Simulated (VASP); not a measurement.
# VN in VASP: notebook

Runs on VN. Level: PBE. Tasks: work function.

Everything below comes from runs of VASP 6.6.1. Logs are shortened: lines on timing, memory, paths and dates and some standing lists are left out, and cuts for length are marked.

## 1. The slab as given

The cell holds a slab with vacuum, 12 atoms: a = 2.912 Å, b = 2.912 Å, c = 24.297 Å, α = 90.00°, β = 90.00°, γ = 90.00°.

The cell was built by a generator and needn't be a form met in nature.

## 2. Work function, PBE

Input file INCAR:

```
ALGO = Fast
DIPOL = 0.5 0.5 0.500
EDIFF = 1E-6
ENCUT = 520
GGA = PE
IDIPOL = 3
ISIF = 2
ISMEAR = 1
KPAR = 4
LASPH = True
LCHARG = True
LDIPOL = True
LREAL = False
LVACPOTAV = True
LVHAR = True
LWAVE = False
NELM = 150
PREC = Accurate
SIGMA = 0.1
```

Input file KPOINTS:

```
k-points
0
Gamma
  13 13 1
```

Input file POSCAR:

```
VN                                      
1.0
    2.9124880100      0.0000000000      0.0000000000
    0.0000000000      2.9124880100      0.0000000000
    0.0000000000      0.0000000000     24.2972000000
  V               N             
     6     6
Direct
     1.0000000000000000    0.0000000000000000    0.2926523362331114
     0.5000000000000000    0.5000000000000000    0.3686126762041286
     0.0000000000000000    0.0000000000000000    0.4613512389850625
     0.5000000000000000    0.5000000000000000    0.5386487610149375
     0.0000000000000000    0.0000000000000000    0.6313873237958713
     0.5000000000000000    0.5000000000000000    0.7073476637668882
     0.5000000000000000    0.5000000000000000    0.2813329650110842
     0.0000000000000000    0.0000000000000000    0.3721932212239255
     0.5000000000000000    0.5000000000000000    0.4554284635495921
     1.0000000000000000    0.0000000000000000    0.5445715364504080
     0.5000000000000000    0.5000000000000000    0.6278067787760746
     0.0000000000000000    1.0000000000000000    0.7186670349889156
```

Potentials or basis: VASP PAW PBE potentials, release 64 (V_sv, N).

Run with:

```sh
$ cat potpaw_PBE.64/V_sv/POTCAR potpaw_PBE.64/N/POTCAR > POTCAR
$ mpirun -np 4 vasp_std > vasp.out
```

OUTCAR:

```text
EDIFF = 1E-6
   ENCUT = 520
   GGA = PE
   ISIF = 2
   ISMEAR = 1
   LASPH = True
   LREAL = False
   NELM = 150
   PREC = Accurate

 ion  position               nearest neighbor table
   1  0.000  0.000  0.293-   8 1.93   7 2.08   7 2.08   7 2.08   7 2.08   2 2.77   2 2.77   2 2.77
                             2 2.77
   2  0.500  0.500  0.369-   8 2.06   8 2.06   8 2.06   8 2.06   9 2.11   7 2.12   1 2.77   1 2.77
                             1 2.77   1 2.77
   3  0.000  0.000  0.461-  10 2.02   9 2.06   9 2.06   9 2.06   9 2.06   8 2.17   4 2.79   4 2.79
                             4 2.79   4 2.79
   4  0.500  0.500  0.539-   9 2.02  10 2.06  10 2.06  10 2.06  10 2.06  11 2.17   3 2.79   3 2.79
                             3 2.79   3 2.79
   5  0.000  0.000  0.631-  11 2.06  11 2.06  11 2.06  11 2.06  10 2.11  12 2.12   6 2.77   6 2.77
                             6 2.77   6 2.77
   6  0.500  0.500  0.707-  11 1.93  12 2.08  12 2.08  12 2.08  12 2.08   5 2.77   5 2.77   5 2.77
                             5 2.77
   7  0.500  0.500  0.281-   1 2.08   1 2.08   1 2.08   1 2.08   2 2.12
   8  0.000  0.000  0.372-   1 1.93   2 2.06   2 2.06   2 2.06   2 2.06   3 2.17
   9  0.500  0.500  0.455-   4 2.02   3 2.06   3 2.06   3 2.06   3 2.06   2 2.11
  10  0.000  0.000  0.545-   3 2.02   4 2.06   4 2.06   4 2.06   4 2.06   5 2.11
  11  0.500  0.500  0.628-   6 1.93   5 2.06   5 2.06   5 2.06   5 2.06   4 2.17
  12  0.000  0.000  0.719-   6 2.08   6 2.08   6 2.08   6 2.08   5 2.12

  LATTYP: Found a simple tetragonal cell.
 ALAT       =     2.9124880100
 C/A-ratio  =     8.3424206097

  Lattice vectors:

 A1 = (   2.9124880100,   0.0000000000,   0.0000000000)
 A2 = (   0.0000000000,   2.9124880100,   0.0000000000)
 A3 = (   0.0000000000,   0.0000000000,  24.2972000000)

Analysis of symmetry for initial positions (statically):
=====================================================================
 Subroutine PRICEL returns:
 Original cell was already a primitive cell.

 Routine SETGRP: Setting up the symmetry group for a
 simple tetragonal supercell.

 Subroutine GETGRP returns: Found 16 space group operations
 (whereof  8 operations were pure point group operations)
 out of a pool of 16 trial point group operations.

The static configuration has the point symmetry C_4v.
 The point group associated with its full space group is D_4h.

Analysis of symmetry for dynamics (positions and initial velocities):
=====================================================================
 Subroutine PRICEL returns:
 Original cell was already a primitive cell.

 Routine SETGRP: Setting up the symmetry group for a
 simple tetragonal supercell.

 Subroutine GETGRP returns: Found 16 space group operations
 (whereof  8 operations were pure point group operations)
 out of a pool of 16 trial point group operations.
[... 142 lines left out ...]
     AMIX_MAG =   1.60;   BMIX_MAG =  1.00
  volume/ion in A,a.u.               =      17.18       115.90
  Fermi-wavevector in a.u.,A,eV,Ry     =   1.319840  2.494136 23.701040  1.741977
  Thomas-Fermi vector in A             =   2.449709
   LORBIT       =      0    0 simple, 1 ext, 2 COOP (PROOUT), +10 PAW based schemes
   GGA     = PE    functional components
   LHFCALC =     F    Hartree Fock is set to
   AEXX    =    0.0000 exact exchange contribution
   IVDW    =     0    specifies the selected vdW correction
   LEPSILON=     F    determine dielectric tensor
   LRPA    =     F    only Hartree local field effects (RPA)
 non-spin polarized calculation
 RMM-DIIS sequential band-by-band and
 Methfessel and Paxton  Order N= 1 SIGMA  =   0.10
  energy-cutoff  :      520.00
  volume of cell :      206.10
 maximum number of plane-waves:      5611
 NGX is ok and might be reduce to    24
   NGX = 11   NGY = 11   NGZ = 91

 dipolmoment           0.000000      0.000000      0.000000 electrons x Angstroem

 number of electron     108.0000038 magnetization

 dipolmoment           0.000000      0.000000     -0.000000 electrons x Angstroem

 Free energy of the ion-electron system (eV)
  ---------------------------------------------------
  ext. energy  EPLUGINS =         0.00000000
  ---------------------------------------------------
  free energy    TOTEN  =      -115.15703347 eV

  energy without entropy =     -115.15117150  energy(sigma->0) =     -115.15507948

 E-fermi :   4.1255     XC(G=0):  -7.6621

 val. band max:        4.1214731404   @ k =   0.3846   0.0769   0.0000
 cond. band min:       4.1278966767   @ k =   0.0769   0.0000   0.0000
 fundamental gap:      0.0064235362
 Fermi energy:         4.1254608144

 k-point     1 :       0.0000    0.0000    0.0000
  band No.  band energies     occupation
      1     -61.2541      2.00000
      2     -61.1742      2.00000
      3     -61.1433      2.00000
      4     -61.1416      2.00000
      5     -61.0520      2.00000
      6     -61.0516      2.00000
[... 1597 lines left out ...]
     63       5.6075     -0.00000
     64       5.6812     -0.00000

 [... further k-points ...]
[... 5 lines left out ...]
  --------------------------------------------------------------------------------------
  -------------------------------------------------------------------------------------
  Total       -8.7112033     -8.7112033     -0.0919256      0.0000000      0.0000000      0.0000000
  in kB      -67.7180133    -67.7180133     -0.7145991      0.0000000      0.0000000      0.0000000
  external PRESSURE =     -45.3835419 kB  Pullay stress =       0.0000000 kB

 VOLUME and BASIS-vectors are now :
 -----------------------------------------------------------------------------
  energy-cutoff  :      520.00
  volume of cell :      206.10
      direct lattice vectors                 reciprocal lattice vectors
     2.912488010  0.000000000  0.000000000     0.343349053  0.000000000  0.000000000
     0.000000000  2.912488010  0.000000000     0.000000000  0.343349053  0.000000000
     0.000000000  0.000000000 24.297200000     0.000000000  0.000000000  0.041157006

 POSITION                                       TOTAL-FORCE (eV/Angst)
 -----------------------------------------------------------------------------------
      0.00000      0.00000      7.11063        -0.000000      0.000000     -0.000663
      1.45624      1.45624      8.95626        -0.000000      0.000000     -0.002059
      0.00000      0.00000     11.20954        -0.000000      0.000000      0.002940
      1.45624      1.45624     13.08766         0.000000      0.000000     -0.002940
      0.00000      0.00000     15.34094        -0.000000      0.000000      0.002059
      1.45624      1.45624     17.18657         0.000000      0.000000      0.000663
      1.45624      1.45624      6.83560        -0.000000     -0.000000      0.000638
      0.00000      0.00000      9.04325        -0.000000     -0.000000     -0.001389
      1.45624      1.45624     11.06564        -0.000000     -0.000000     -0.000990
      0.00000      0.00000     13.23156        -0.000000      0.000000      0.000990
      1.45624      1.45624     15.25395         0.000000      0.000000      0.001389
      0.00000      0.00000     17.46160        -0.000000      0.000000     -0.000638
 -----------------------------------------------------------------------------------
    total drift:                                0.000000     -0.000000     -0.000000

  FREE ENERGIE OF THE ION-ELECTRON SYSTEM (eV)
  ---------------------------------------------------
  free  energy   TOTEN  =      -115.1570334656 eV

  energy  without entropy=     -115.1511715048  energy(sigma->0) =     -115.15507948

 vacuum level on the upper side and lower side of the slab         7.991         7.991
```

Run time: 3.2 min. Hardware: 4 MPI ranks of Intel Xeon 6975P-C (Granite Rapids), shared host; peak memory 0.5 GiB.

What came out:

- Free energy: -115.1570 eV
- Band gap on the k mesh: none (metal or under the smearing width)
- Work function of the upper face: 3.87 eV
- Work function of the lower face: 3.87 eV

Forces in eV/Å, atoms in the order of the input:
```
V    0.000  0.000 -0.001
V    0.000  0.000 -0.002
V    0.000  0.000  0.003
V    0.000  0.000 -0.003
V    0.000  0.000  0.002
V    0.000  0.000  0.001
N    0.000  0.000  0.001
N    0.000  0.000 -0.001
N    0.000  0.000 -0.001
N    0.000  0.000  0.001
N    0.000  0.000  0.001
N    0.000  0.000 -0.001
```

Caveat: the run has no spin polarisation. With open d or f shells a metallic result of PBE can be an artefact of self-interaction; +U or a hybrid may open a gap.

## 3. Work function, PBE

INCAR is that of step 2.

Input file KPOINTS:

```
k-points
0
Gamma
  21 21 1
```

POSCAR is that of step 2.

Potentials or basis: VASP PAW PBE potentials, release 64 (V_sv, N).

Run with:

```sh
$ cat potpaw_PBE.64/V_sv/POTCAR potpaw_PBE.64/N/POTCAR > POTCAR
$ mpirun -np 4 vasp_std > vasp.out
```

OUTCAR:

```text
EDIFF = 1E-6
   ENCUT = 520
   GGA = PE
   ISIF = 2
   ISMEAR = 1
   LASPH = True
   LREAL = False
   NELM = 150
   PREC = Accurate

 ion  position               nearest neighbor table
   1  0.000  0.000  0.293-   8 1.93   7 2.08   7 2.08   7 2.08   7 2.08   2 2.77   2 2.77   2 2.77
                             2 2.77
   2  0.500  0.500  0.369-   8 2.06   8 2.06   8 2.06   8 2.06   9 2.11   7 2.12   1 2.77   1 2.77
                             1 2.77   1 2.77
   3  0.000  0.000  0.461-  10 2.02   9 2.06   9 2.06   9 2.06   9 2.06   8 2.17   4 2.79   4 2.79
                             4 2.79   4 2.79
   4  0.500  0.500  0.539-   9 2.02  10 2.06  10 2.06  10 2.06  10 2.06  11 2.17   3 2.79   3 2.79
                             3 2.79   3 2.79
   5  0.000  0.000  0.631-  11 2.06  11 2.06  11 2.06  11 2.06  10 2.11  12 2.12   6 2.77   6 2.77
                             6 2.77   6 2.77
   6  0.500  0.500  0.707-  11 1.93  12 2.08  12 2.08  12 2.08  12 2.08   5 2.77   5 2.77   5 2.77
                             5 2.77
   7  0.500  0.500  0.281-   1 2.08   1 2.08   1 2.08   1 2.08   2 2.12
   8  0.000  0.000  0.372-   1 1.93   2 2.06   2 2.06   2 2.06   2 2.06   3 2.17
   9  0.500  0.500  0.455-   4 2.02   3 2.06   3 2.06   3 2.06   3 2.06   2 2.11
  10  0.000  0.000  0.545-   3 2.02   4 2.06   4 2.06   4 2.06   4 2.06   5 2.11
  11  0.500  0.500  0.628-   6 1.93   5 2.06   5 2.06   5 2.06   5 2.06   4 2.17
  12  0.000  0.000  0.719-   6 2.08   6 2.08   6 2.08   6 2.08   5 2.12

  LATTYP: Found a simple tetragonal cell.
 ALAT       =     2.9124880100
 C/A-ratio  =     8.3424206097

  Lattice vectors:

 A1 = (   2.9124880100,   0.0000000000,   0.0000000000)
 A2 = (   0.0000000000,   2.9124880100,   0.0000000000)
 A3 = (   0.0000000000,   0.0000000000,  24.2972000000)

Analysis of symmetry for initial positions (statically):
=====================================================================
 Subroutine PRICEL returns:
 Original cell was already a primitive cell.

 Routine SETGRP: Setting up the symmetry group for a
 simple tetragonal supercell.

 Subroutine GETGRP returns: Found 16 space group operations
 (whereof  8 operations were pure point group operations)
 out of a pool of 16 trial point group operations.

The static configuration has the point symmetry C_4v.
 The point group associated with its full space group is D_4h.

Analysis of symmetry for dynamics (positions and initial velocities):
=====================================================================
 Subroutine PRICEL returns:
 Original cell was already a primitive cell.

 Routine SETGRP: Setting up the symmetry group for a
 simple tetragonal supercell.

 Subroutine GETGRP returns: Found 16 space group operations
 (whereof  8 operations were pure point group operations)
 out of a pool of 16 trial point group operations.

The dynamic configuration has the point symmetry C_4v.
 The point group associated with its full space group is D_4h.

 Subroutine INISYM returns: Found 16 space group operations
 (whereof  8 operations are pure point group operations),
 and found     1 'primitive' translations

----------------------------------------------------------------------------------------

                                     Primitive cell

  volume of cell :     206.1031

  direct lattice vectors                    reciprocal lattice vectors
     2.912488010  0.000000000  0.000000000     0.343349053  0.000000000  0.000000000
     0.000000000  2.912488010  0.000000000     0.000000000  0.343349053  0.000000000
     0.000000000  0.000000000 24.297200000     0.000000000  0.000000000  0.041157006

  length of vectors
[... 96 lines left out ...]
   ISPIN  =      1    spin polarized calculation?
   LNONCOLLINEAR =      F non collinear calculations
   LSORBIT =      F    spin-orbit coupling
   LASPH  =      T    aspherical Exc in radial PAW
   ENCUT  =  520.0 eV  38.22 Ry    6.18 a.u.   5.42  5.42 45.18*2*pi/ulx,y,z
   NELM   =    150;   NELMIN=  2; NELMDL= -5     # of ELM steps
   EDIFF  = 0.1E-05   stopping-criterion for ELM
   LREAL  =      F    real-space projection
   EDIFFG = 0.1E-04   stopping-criterion for IOM
   NSW    =      0    number of steps for IOM
   IBRION =     -1    ionic relax: 0-MD 1-quasi-New 2-CG
   NFREE  =      0    steps in history (QN), initial steepest desc. (CG)
   ISIF   =      2    stress and relaxation
   ISYM   =      2    0-nonsym 1-usesym 2-fastsym
   POTIM  = 0.5000    time-step for ionic-motion
   TEBEG  =    0.0;   TEEND  =   0.0 temperature during run
   PSTRESS=    0.0 pullay stress
   NELECT =     108.0000    total number of electrons
   NUPDOWN=      -1.0000    fix difference up-down
   EMIN   =  10.00;   EMAX   =-10.00  energy-range for DOS
   EFERMI =   0.00;   METHOD = LEGACY
   ISMEAR =     1;   SIGMA  =   0.10  broadening in eV -4-tet -1-fermi 0-gaus
   EFERMI_NEDOS =   21; number of points for ismear=-14 and -15
   IALGO  =     68    algorithm
   IMIX   =      4    mixing-type and parameters
     AMIX     =   0.40;   BMIX     =  1.00
     AMIX_MAG =   1.60;   BMIX_MAG =  1.00
  volume/ion in A,a.u.               =      17.18       115.90
  Fermi-wavevector in a.u.,A,eV,Ry     =   1.319840  2.494136 23.701040  1.741977
  Thomas-Fermi vector in A             =   2.449709
   LORBIT       =      0    0 simple, 1 ext, 2 COOP (PROOUT), +10 PAW based schemes
   GGA     = PE    functional components
   LHFCALC =     F    Hartree Fock is set to
   AEXX    =    0.0000 exact exchange contribution
   IVDW    =     0    specifies the selected vdW correction
   LEPSILON=     F    determine dielectric tensor
   LRPA    =     F    only Hartree local field effects (RPA)
 non-spin polarized calculation
 RMM-DIIS sequential band-by-band and
 Methfessel and Paxton  Order N= 1 SIGMA  =   0.10
  energy-cutoff  :      520.00
  volume of cell :      206.10
 maximum number of plane-waves:      5611
 NGX is ok and might be reduce to    24
   NGX = 11   NGY = 11   NGZ = 91

 dipolmoment           0.000000      0.000000     -0.000000 electrons x Angstroem

 number of electron     108.0000038 magnetization

 dipolmoment           0.000000      0.000000      0.000000 electrons x Angstroem

 Free energy of the ion-electron system (eV)
  ---------------------------------------------------
  ext. energy  EPLUGINS =         0.00000000
  ---------------------------------------------------
  free energy    TOTEN  =      -115.15398425 eV

  energy without entropy =     -115.15525894  energy(sigma->0) =     -115.15440915

 E-fermi :   4.1209     XC(G=0):  -7.6606

 val. band max:        4.1179662878   @ k =   0.1905   0.0476   0.0000
 cond. band min:       4.1255707143   @ k =   0.2857   0.0476   0.0000
 fundamental gap:      0.0076044264
 Fermi energy:         4.1209349367

 k-point     1 :       0.0000    0.0000    0.0000
  band No.  band energies     occupation
      1     -61.2463      2.00000
      2     -61.1665      2.00000
      3     -61.1370      2.00000
      4     -61.1352      2.00000
      5     -61.0454      2.00000
      6     -61.0450      2.00000
[... 1597 lines left out ...]
     63       5.0795     -0.00000
     64       5.2067     -0.00000

 [... further k-points ...]
[... 5 lines left out ...]
  --------------------------------------------------------------------------------------
  -------------------------------------------------------------------------------------
  Total       -8.7665824     -8.7665824      0.0263856      0.0000000      0.0000000      0.0000000
  in kB      -68.1485126    -68.1485126      0.2051128      0.0000000      0.0000000      0.0000000
  external PRESSURE =     -45.3639708 kB  Pullay stress =       0.0000000 kB

 VOLUME and BASIS-vectors are now :
 -----------------------------------------------------------------------------
  energy-cutoff  :      520.00
  volume of cell :      206.10
      direct lattice vectors                 reciprocal lattice vectors
     2.912488010  0.000000000  0.000000000     0.343349053  0.000000000  0.000000000
     0.000000000  2.912488010  0.000000000     0.000000000  0.343349053  0.000000000
     0.000000000  0.000000000 24.297200000     0.000000000  0.000000000  0.041157006

 POSITION                                       TOTAL-FORCE (eV/Angst)
 -----------------------------------------------------------------------------------
      0.00000      0.00000      7.11063        -0.000000     -0.000000     -0.007917
      1.45624      1.45624      8.95626        -0.000000      0.000000     -0.041790
      0.00000      0.00000     11.20954        -0.000000      0.000000     -0.021168
      1.45624      1.45624     13.08766         0.000000     -0.000000      0.021168
      0.00000      0.00000     15.34094        -0.000000     -0.000000      0.041790
      1.45624      1.45624     17.18657         0.000000     -0.000000      0.007917
      1.45624      1.45624      6.83560        -0.000000      0.000000      0.010548
      0.00000      0.00000      9.04325        -0.000000     -0.000000      0.023629
      1.45624      1.45624     11.06564        -0.000000      0.000000     -0.002097
      0.00000      0.00000     13.23156        -0.000000     -0.000000      0.002097
      1.45624      1.45624     15.25395        -0.000000     -0.000000     -0.023629
      0.00000      0.00000     17.46160        -0.000000     -0.000000     -0.010548
 -----------------------------------------------------------------------------------
    total drift:                                0.000000     -0.000000     -0.000000

  FREE ENERGIE OF THE ION-ELECTRON SYSTEM (eV)
  ---------------------------------------------------
  free  energy   TOTEN  =      -115.1539842461 eV

  energy  without entropy=     -115.1552589444  energy(sigma->0) =     -115.15440915

 vacuum level on the upper side and lower side of the slab         7.987         7.987
```

It took 6.8 min on 4 MPI ranks of Intel Xeon 6975P-C (Granite Rapids), shared host; peak memory 0.75 GiB.

What came out:

* Free energy: -115.1540 eV
* Largest force: 0.042 eV/Å
* Band gap on the k mesh: none (metal or under the smearing width)
* Work function of the upper face: 3.87 eV
* Work function of the lower face: 3.87 eV

Forces on the atoms (eV/Å):
```
V    0.000  0.000 -0.008
V    0.000  0.000 -0.042
V    0.000  0.000 -0.021
V    0.000  0.000  0.021
V    0.000  0.000  0.042
V    0.000  0.000  0.008
N    0.000  0.000  0.011
N    0.000  0.000  0.024
N    0.000  0.000 -0.002
N    0.000  0.000  0.002
N    0.000  0.000 -0.024
N    0.000  0.000 -0.011
```

Caveat: the run has no spin polarisation.

(Continued in part 2 of 2.)
